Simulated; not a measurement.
Below is a relaxed structure of InGa2N3. The cell was found from a structure generator's guess, not taken from experiment.

The calculation used an electronic-structure code, DFT PBE, scalar-relativistic, plane waves, PAW. Cutoff 420 eV, Γ-centred mesh, Gaussian smearing, no spin polarisation.

```
In Ga N
1.0
     3.12285    0.00000    0.00000
    -1.56143    2.70447    0.00000
     0.00000    0.00000    7.68570
In Ga N
1 2 3
Direct
  0.00000 0.00000 0.50000
  0.33333 0.66667 0.15882
  0.66667 0.33333 0.84118
  0.00000 0.00000 0.00000
  0.66667 0.33333 0.31283
  0.33333 0.66667 0.68717
```

Energies over the elements count from the elements' standard structures at the same level (N₂ as a molecule), with no fitted energy shifts.

Question: Find its symmetry and describe it.

Answer: P-3m1 (No. 164), with In and Ga ordered on rock salt sites. Conventional cell: a = 3.123 Å, c = 7.686 Å. Around In lie 6 N at 2.31 Å; Ga is surrounded by 6 N at 2.16–2.18 Å; around N on a site of symmetry -3m lie 6 Ga at 2.18 Å; N on a site of symmetry 3m has 3 Ga at 2.16 Å and 3 In at 2.31 Å.

Question: What is its formation energy per atom?

Answer: +0.189 eV/atom. It can't be a ground state, since the elements alone are lower.

Question: Is it a metal?

Answer: No, the gap on the 12×12×6 mesh is 0.33 eV.

The last run used a 12×12×6 mesh (in the run's order of axes) for its 6-atom cell and Gaussian smearing of 0.02 eV. Kohn–Sham gaps at this level usually fall short of measured ones. Small gaps are read on the mesh alone, and bands can cross between its points. A structure relaxed within its symmetry needn't be a true minimum.

Wall time of the runs with 6 atoms in the input, where recorded: PBE single point (2 runs), 1.9 to 7.4 s each; PBE cell relaxation (2 runs), 15 to 25 s each. They ran on one thread of Intel Xeon Platinum 8488C (Sapphire Rapids). Launch command: `dft run input.yaml --threads 1 --pin off --max-ram 2560MiB --backend cpu --events-out ev --progress --plain --runs-dir out`. The times give a sense of scale, and aren't a controlled comparison. The hosts were shared, and the program was a development build.
